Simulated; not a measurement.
**MnSe: from a first guess to the relaxed zincblende type**

First guess:

```yaml
crystal:
  lattice:
    - [0.00000, 2.79587, 2.79587]
    - [2.79587, 0.00000, 2.79587]
    - [2.79587, 2.79587, 0.00000]
  atoms:
    - { symbol: Mn, position: [0.00000, 0.00000, 0.00000] }
    - { symbol: Se, position: [0.25000, 0.25000, 0.25000] }
```

The calculation used DFT, PBE, PAW with the program's default frozen-core files, scalar-relativistic.

Cell and atoms relax within the symmetry of the start on a 11×11×11 k mesh with 0.05 eV Fermi–Dirac smearing, from parallel moments.

The start is built from a prototype, known or not as a phase of this compound; the cutoff is 420 eV.

The magnetic state is the one reached from parallel moments; other orders may lie lower.

(1) What is the pressure of the first guess?

(2) What does it relax to?

(3) How much energy does the relaxation release?

(4) What moment does the relaxed primitive cell (2 atoms) carry?

Answers

(1) 8.53 GPa.

(2) a = 5.932 Å, b = 5.932 Å, c = 5.932 Å, α = 90.00°, β = 90.00°, γ = 90.00° (conventional cell), 26.09 Å³ per atom:
```cif
data_structure
_symmetry_space_group_name_H-M 'F-43m'
_symmetry_Int_Tables_number 216
_cell_length_a 5.9315
_cell_length_b 5.9315
_cell_length_c 5.9315
_cell_angle_alpha 90.000
_cell_angle_beta 90.000
_cell_angle_gamma 90.000
_cell_volume 208.69
loop_
_atom_site_label
_atom_site_type_symbol
_atom_site_symmetry_multiplicity
_atom_site_Wyckoff_symbol
_atom_site_fract_x
_atom_site_fract_y
_atom_site_fract_z
_atom_site_occupancy
Mn1 Mn 4 a 0.00000 0.00000 0.00000 1
Se1 Se 4 d 0.25000 0.25000 0.75000 1
```

(3) 108 meV/atom.

(4) 4.98 μB.

Cost: the run behind this (2 atoms in its input) took 1.7 min of wall time on one thread (processor not recorded). Launch command: `dft run input.yaml --threads 1 --pin off --max-ram 3072MiB --backend cpu --events-out ev --progress --plain --runs-dir out`. The program was a development build.
